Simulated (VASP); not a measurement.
# A vacancy on the O site in a supercell of SiO2

How easily does a vacancy on the O site form in SiO2? The host is relaxed first, then a supercell is run with and without the defect. The start is a computed cell from the Materials Project.

Calculated with VASP 6.6.1; PBE; plane waves and PAW (Si, O), in the first sound run; inputs show where later runs differ.

## (1) The host crystal

Symmetry: P3_221, No. 154, trigonal system. The conventional cell has a = 4.917 Å, b = 4.917 Å, c = 5.432 Å, α = 90.00°, β = 90.00°, γ = 120.00°. Nearest to Si lie 4 O at 1.61 to 1.62 Å. Nearest to O lie 2 Si at 1.61 to 1.62 Å. Farther neighbours and most contacts between anions are not listed.

Coordinates:

```xyz
9
Lattice="4.9166 0.0000 0.0000 -2.4583 4.2579 0.0000 0.0000 0.0000 5.4316" Properties=species:S:1:pos:R:3 pbc="T T T"
Si    2.3049    0.0000    3.6211
Si    1.3058    2.2618    0.0000
Si   -1.1524    1.9961    1.8105
O     3.2409    0.6154    2.4561
O     2.7632    2.4989    0.6455
O     1.3708    1.1435    4.2666
O     0.3049    1.7589    1.1650
O     0.7826    3.6424    4.7861
O    -1.0875    3.1144    2.9756
```

## (2) Relaxing the host crystal

The later steps need the crystal at this functional's own lattice; a raised cutoff keeps the stress reliable while the cell changes.

INCAR reads:

```
SYSTEM = SiO2
PREC = Normal
ENCUT = 520
EDIFF = 1E-05
NELM = 120
ISMEAR = 0
SIGMA = 0.05
LREAL = Auto
ALGO = Fast
GGA = PE
NBANDS = 33
LORBIT = 11
LWAVE = .FALSE.
LCHARG = .FALSE.
IBRION = 2
NSW = 40
ISIF = 3
EDIFFG = -0.03
POTIM = 0.4
```

POSCAR reads:

```
SiO2
1.0
    4.9165578074      0.0000000000      0.0000000000
   -2.4582789037      4.2578639604      0.0000000000
    0.0000000000      0.0000000000      5.4316252501
Si O
3 6
Direct
    0.4687982300      0.0000000000      0.6666666667
    0.5312017700      0.5312017700      0.0000000000
    0.0000000000      0.4687982300      0.3333333333
    0.7314397900      0.1445383600      0.4521804000
    0.8554616400      0.5869014300      0.1188470667
    0.4130985700      0.2685602100      0.7855137333
    0.2685602100      0.4130985700      0.2144862667
    0.5869014300      0.8554616400      0.8811529333
    0.1445383600      0.7314397900      0.5478196000
```

KPOINTS reads:

```
Automatic mesh
0
Gamma
3 3 3
0 0 0
```

PAW data sets: Si and O (PBE family, release 64).

On the command line:

```console
$ export OMP_NUM_THREADS=5
$ mpirun -np 1 vasp_std
```

Log:

```text
[banner, memory and clock lines left out]
running    1 mpi-ranks, on    1 nodes
 distrk:  each k-point on    1 cores,    1 groups
 distr:  one band on    1 cores,    1 groups
 Offloading initialized ...    1 GPUs detected
 POSCAR found type information on POSCAR SiO
 POSCAR found :  2 types and       9 ions
 LDA part: xc-table for (Slater+PW92), standard interpolation
 POSCAR, INCAR and KPOINTS ok, starting setup
 FFT: planning ... GRIDC
 FFT: planning ... GRID_SOFT
 FFT: planning ... GRID
 WAVECAR not read
 entering main loop
       N       E                     dE             d eps       ncg     rms          rms(c)
DAV:   1     0.271092843849E+03    0.27109E+03   -0.25395E+04   462   0.135E+03
DAV:   2    -0.631851610771E+02   -0.33428E+03   -0.32650E+03   593   0.309E+02
DAV:   3    -0.803683948544E+02   -0.17183E+02   -0.17114E+02   580   0.739E+01
DAV:   4    -0.805573746234E+02   -0.18898E+00   -0.18884E+00   563   0.867E+00
DAV:   5    -0.805603114590E+02   -0.29368E-02   -0.29359E-02   580   0.106E+00    0.255E+01
RMM:   6    -0.708370894472E+02    0.97232E+01   -0.33140E+01   462   0.287E+01    0.109E+01
RMM:   7    -0.710493509518E+02   -0.21226E+00   -0.36506E+00   462   0.879E+00    0.493E+00
RMM:   8    -0.710430710569E+02    0.62799E-02   -0.31368E-01   462   0.379E+00    0.982E-01
RMM:   9    -0.710548339243E+02   -0.11763E-01   -0.61103E-02   462   0.160E+00    0.464E-01
RMM:  10    -0.710598391618E+02   -0.50052E-02   -0.46463E-02   462   0.104E+00    0.378E-01
RMM:  11    -0.710573265785E+02    0.25126E-02   -0.11808E-02   462   0.611E-01    0.360E-02
RMM:  12    -0.710574981489E+02   -0.17157E-03   -0.15420E-03   462   0.235E-01    0.638E-02
RMM:  13    -0.710574581776E+02    0.39971E-04   -0.30929E-04   504   0.736E-02    0.319E-02
RMM:  14    -0.710574468545E+02    0.11323E-04   -0.29543E-05   332   0.288E-02    0.215E-02
RMM:  15    -0.710574427233E+02    0.41312E-05   -0.14628E-05   300   0.197E-02
   1 F= -.71057443E+02 E0= -.71057443E+02  d E =-.710574E+02
 curvature:   0.00 expect dE= 0.000E+00 dE for cont linesearch  0.000E+00
 trial: gam= 0.00000 g(F)=  0.170E-01 g(S)=  0.215E+00 ort = 0.000E+00 (trialstep = 0.100E+01)
 search vector abs. value=  0.232E+00
 bond charge predicted
       N       E                     dE             d eps       ncg     rms          rms(c)
DAV:   1    -0.717420153928E+02   -0.68457E+00   -0.17774E+01   485   0.281E+01    0.665E+00
RMM:   2    -0.710689144315E+02    0.67310E+00   -0.22307E+00   462   0.814E+00    0.151E+00
RMM:   3    -0.710675700822E+02    0.13443E-02   -0.24295E-01   462   0.252E+00    0.636E-01
RMM:   4    -0.710609158226E+02    0.66543E-02   -0.23121E-02   462   0.991E-01    0.173E-01
RMM:   5    -0.710607735022E+02    0.14232E-03   -0.36774E-03   463   0.351E-01    0.142E-01
RMM:   6    -0.710614328974E+02   -0.65940E-03   -0.52139E-03   462   0.359E-01    0.156E-01
RMM:   7    -0.710608261171E+02    0.60678E-03   -0.23058E-03   462   0.258E-01    0.161E-02
RMM:   8    -0.710608493915E+02   -0.23274E-04   -0.21791E-04   462   0.869E-02    0.162E-02
RMM:   9    -0.710608470168E+02    0.23747E-05   -0.18631E-05   308   0.247E-02
   2 F= -.71060847E+02 E0= -.71060847E+02  d E =-.340429E-02
[... from here on, the cycles between the ionic steps are left out ...]
   3 F= -.71113938E+02 E0= -.71113938E+02  d E =-.564956E-01
   4 F= -.71113920E+02 E0= -.71113920E+02  d E =-.564770E-01
   5 F= -.71114826E+02 E0= -.71114826E+02  d E =-.906755E-03
   6 F= -.71115600E+02 E0= -.71115600E+02  d E =-.167978E-02
   7 F= -.71115866E+02 E0= -.71115866E+02  d E =-.266618E-03
   8 F= -.71116604E+02 E0= -.71116604E+02  d E =-.100431E-02
   9 F= -.71117739E+02 E0= -.71117739E+02  d E =-.213971E-02
  10 F= -.71118610E+02 E0= -.71118610E+02  d E =-.301028E-02
  11 F= -.71118964E+02 E0= -.71118964E+02  d E =-.354163E-03
  12 F= -.71119797E+02 E0= -.71119797E+02  d E =-.118677E-02
  13 F= -.71120549E+02 E0= -.71120549E+02  d E =-.193942E-02
  14 F= -.71120973E+02 E0= -.71120973E+02  d E =-.424019E-03
  15 F= -.71122095E+02 E0= -.71122095E+02  d E =-.154543E-02
  16 F= -.71123831E+02 E0= -.71123831E+02  d E =-.328191E-02
  17 F= -.71125909E+02 E0= -.71125909E+02  d E =-.535959E-02
  18 F= -.71126808E+02 E0= -.71126808E+02  d E =-.899365E-03
  19 F= -.71128129E+02 E0= -.71128129E+02  d E =-.222028E-02
  20 F= -.71129546E+02 E0= -.71129546E+02  d E =-.141729E-02
  21 F= -.71129613E+02 E0= -.71129613E+02  d E =-.148366E-02
  22 F= -.71130218E+02 E0= -.71130218E+02  d E =-.605067E-03
 trial-energy change:   -0.000605  1 .order   -0.000642   -0.001425    0.000140
 step:   0.7505(harm=  0.7505)  dis= 0.00588  next Energy=   -71.130261 (dE=-0.649E-03)
 bond charge predicted
       N       E                     dE             d eps       ncg     rms          rms(c)
DAV:   1    -0.711301972881E+02    0.17165E-04   -0.19982E-02   570   0.875E-01    0.343E-02
RMM:   2    -0.711302122056E+02   -0.14918E-04   -0.36420E-04   462   0.118E-01    0.134E-02
RMM:   3    -0.711302119172E+02    0.28845E-06   -0.34889E-05   335   0.386E-02
  23 F= -.71130212E+02 E0= -.71130212E+02  d E =-.599178E-03
 curvature:  -3.96 expect dE=-0.200E-02 dE for cont linesearch -0.836E-05
 trial: gam= 0.14300 g(F)=  0.472E-04 g(S)=  0.459E-03 ort = 0.196E-03 (trialstep = 0.810E+00)
 search vector abs. value=  0.935E-03
 reached required accuracy - stopping structural energy minimisation
```

It took 95 s on 1 × NVIDIA H100 80GB HBM3, 81559 MiB with 1 MPI rank of AMD EPYC 7R13 (Zen 3), card shared with another run, shared host; peak memory 1.7 GiB.

Lines that name or quote the potential files are left out of all logs, and their timing lines are given in words.

From OUTCAR (step 2):

```text
ion  position               nearest neighbor table
   1  0.469  0.000  0.667-   6 1.61   9 1.61   8 1.62   4 1.62   2 3.06   2 3.06   3 3.06   3 3.06

  LATTYP: Found a hexagonal cell.
 ALAT       =     4.9165578074
 C/A-ratio  =     1.1047617994

 Subroutine GETGRP returns: Found  6 space group operations
 (whereof  2 operations were pure point group operations)

The static configuration has the point symmetry C_2 .
 The point group associated with its full space group is D_3 .

 Found      7 irreducible k-points:

   k-points           NKPTS =      7   k-points in BZ     NKDIM =      7   number of bands    NBANDS=     33

   dimension x,y,z NGX =    28 NGY =   28 NGZ =   30
   dimension x,y,z NGXF=    56 NGYF=   56 NGZF=   60

   ENCUT  =  520.0 eV  38.22 Ry    6.18 a.u.   9.14  9.14 10.10*2*pi/ulx,y,z

   NELECT =      48.0000    total number of electrons

 k-points in reciprocal lattice and weights: Automatic mesh
   0.00000000  0.00000000  0.00000000       0.037
   0.33333333  0.00000000  0.00000000       0.222
   0.33333333  0.33333333  0.00000000       0.074
   0.00000000  0.00000000  0.33333333       0.074
   0.33333333  0.00000000  0.33333333       0.222
   0.00000000  0.33333333  0.33333333       0.222
   0.33333333  0.33333333  0.33333333       0.148

 average (electrostatic) potential at core
       1 -87.1431       2 -87.1431       3 -87.1431       4 -72.9129       5 -72.9128
       6 -72.9128       7 -72.9128       8 -72.9128       9 -72.9129

 E-fermi :   0.8089

 k-point     1 :       0.0000    0.0000    0.0000
  band No.  band energies     occupation
    ...
     20      -0.3407      2.00000
     21      -0.3407      2.00000
     22       0.1071      2.00000
     23       0.2538      2.00000
     24       0.2538      2.00000
     25       6.2522      0.00000
     26       9.6516      0.00000
     27       9.6517      0.00000
     28       9.8837      0.00000
     29       9.8837      0.00000
    ...

 k-point     2 :       0.3333    0.0000    0.0000
  band No.  band energies     occupation
    ...
     20      -0.4746      2.00000
     21      -0.3833      2.00000
     22      -0.2134      2.00000
     23       0.3544      2.00000
     24       0.5209      2.00000
     25       7.6120      0.00000
     26       9.4683      0.00000
     27       9.7227      0.00000
     28      10.2238      0.00000
     29      10.4931      0.00000
    ...

 k-point     3 :       0.3333    0.3333    0.0000
  band No.  band energies     occupation
    ...
     20      -0.6589      2.00000
     21      -0.6588      2.00000
     22       0.1750      2.00000
     23       0.1750      2.00000
     24       0.5946      2.00000
     25       9.1137      0.00000
     26       9.1137      0.00000
     27       9.6359      0.00000
     28      10.4067      0.00000
     29      10.7716      0.00000
    ...

  Total       -0.2283825     -0.2283825      0.0524062      0.0000000      0.0000000      0.0000000
  in kB       -3.0243566     -3.0243566      0.6939895      0.0000000      0.0000000      0.0000000
  external PRESSURE =      -1.7849079 kB  Pullay stress =       0.0000000 kB

  energy-cutoff  :      520.00
  volume of cell :      120.99
      direct lattice vectors                 reciprocal lattice vectors
     5.039897658  0.000000000 -0.000000000     0.198416727  0.114555951  0.000000000
    -2.519948829  4.364679404  0.000000000    -0.000000000  0.229111902  0.000000000
    -0.000000000 -0.000000000  5.500046245     0.000000000 -0.000000000  0.181816653

 POSITION                                       TOTAL-FORCE (eV/Angst)
 -----------------------------------------------------------------------------------
      2.40598      0.00000      3.66670        -0.007985      0.000000      0.000000
      1.31696      2.28104      0.00000         0.003992      0.006915      0.000000
      3.83691      2.08364      1.83335         0.003992     -0.006915     -0.000000
      3.35446      0.70413      2.54548        -0.007043      0.005831      0.009399
      2.75287      2.55299      0.71213        -0.001528     -0.009014      0.009399
      1.45251      1.10757      4.37883         0.008571      0.003184      0.009399
      0.23293      1.81169      1.12122        -0.001528      0.009014     -0.009399
      0.83451      3.66055      4.78791        -0.007043     -0.005831     -0.009399
     -1.06744      3.25711      2.95456         0.008571     -0.003184     -0.009399
 -----------------------------------------------------------------------------------
    total drift:                               -0.000022     -0.000041      0.000001

  FREE ENERGIE OF THE ION-ELECTRON SYSTEM (eV)
  ---------------------------------------------------
  free  energy   TOTEN  =       -71.1302119172 eV

  energy  without entropy=      -71.1302119172  energy(sigma->0) =      -71.13021192

 reached required accuracy - stopping structural energy minimisation

 total charge
# of ion       s       p       d       tot
------------------------------------------
    1        0.635   0.975   0.000   1.610
    2        0.635   0.975   0.000   1.610
    3        0.635   0.975   0.000   1.610
    4        1.549   3.688   0.000   5.237
    5        1.549   3.688   0.000   5.237
    6        1.549   3.688   0.000   5.237
    7        1.549   3.688   0.000   5.237
    8        1.549   3.688   0.000   5.237
    9        1.549   3.688   0.000   5.237
--------------------------------------------------
tot         11.198  25.052   0.000  36.250

[... 3 further parts left out ...]
```

The gap is read on the k-mesh alone, so it is an upper bound where the band edges lie off the mesh. The run keeps the 6 symmetry operations of its start, so it cannot find a distortion of lower symmetry.

Relaxation path (22 of 23):

```tsv
step	energy less that of the first step (eV)	largest force (eV/Å)	pressure (GPa)	volume (Å³)
1	0.0000	0.2697	5.76	113.71
2	-0.0034	0.3749	-4.78	119.79
3	-0.0565	0.0697	0.06	116.72
4	-0.0565	0.0633	0.21	116.66
5	-0.0574	0.0542	0.20	116.78
6	-0.0582	0.1476	0.18	117.06
7	-0.0584	0.1418	0.13	117.10
8	-0.0592	0.1177	0.11	117.21
9	-0.0603	0.0762	0.03	117.44
10	-0.0612	0.0746	-0.21	117.90
11	-0.0615	0.0742	-0.07	117.92
13	-0.0631	0.0921	0.56	118.13
14	-0.0635	0.0901	0.53	118.21
15	-0.0647	0.0854	0.44	118.46
16	-0.0664	0.0837	0.04	118.97
17	-0.0685	0.0651	-0.44	119.98
18	-0.0694	0.0577	-0.20	120.06
19	-0.0707	0.0545	0.30	120.27
20	-0.0721	0.0545	-0.06	120.65
21	-0.0722	0.0662	-0.05	120.73
22	-0.0728	0.0128	-0.25	121.01
23	-0.0728	0.0131	-0.18	120.99
```

```tsv
conventional cell, symmetrised	before	after	change
a (Å)	4.917	5.040	+2.5 %
b (Å)	4.917	5.040	+2.5 %
c (Å)	5.432	5.500	+1.3 %
volume (Å³/atom)	12.63	13.44	+6.4 %
```

The atoms that moved most (Å, as changes of fractional coordinates times the final cell):

```tsv
atom	dx	dy	dz	length
O7	-0.080	0.009	-0.058	0.099
O6	0.047	-0.065	0.058	0.099
O5	-0.080	-0.009	0.058	0.099
O8	0.032	-0.073	-0.058	0.099
O9	0.047	0.065	-0.058	0.099
O4	0.032	0.073	0.058	0.099
Si1	0.043	0.000	0.000	0.043
Si3	-0.022	0.037	0.000	0.043
```

Final coordinates:

```
Si O
1.0
     5.03990    0.00000    0.00000
    -2.51995    4.36468    0.00000
     0.00000    0.00000    5.50005
Si O
3 6
Direct
  0.47739 0.00000 0.66667
  0.52261 0.52261 0.00000
  0.00000 0.47739 0.33333
  0.74624 0.16132 0.46281
  0.83868 0.58492 0.12948
  0.41508 0.25376 0.79614
  0.25376 0.41508 0.20386
  0.58492 0.83868 0.87052
  0.16132 0.74624 0.53719
```

A gap read on the k-mesh alone can miss the band edges.

Numbers from this step:

| Item | Value |
| --- | --- |
| electronic cycles | 132 |
| electrons | 48 |
| free energy (TOTEN) | -71.1302 eV |
| Fermi energy | 0.8089 eV |
| labelled metallic, from the levels on this mesh | no |
| gap on the k-mesh | 5.658 eV |
| least direct gap on the k-mesh | 5.998 eV |

The run ended after 23 ionic steps, 0.073 eV below its first step, once forces and stress met EDIFFG = -0.03.

[end of part 1 of 14]

[Lines on the potential files, build, host, timing and source positions are cut from VASP's logs without a mark.]

[Logs are printed without paths, hosts, clocks, repeated set-up lines and the standing remarks that a program may print on its own settings, such as how far it seeks lower states.]

[Hosts, paths, dates, database ids (printed as entryN), source tags and the programs' standing remarks are cut or masked in the printed files.]

[In band tables of VASP the shares of atoms and orbitals are scaled to a sum of 1 inside the atoms' spheres.]

[Runs that stopped without an error message from VASP are left out.]
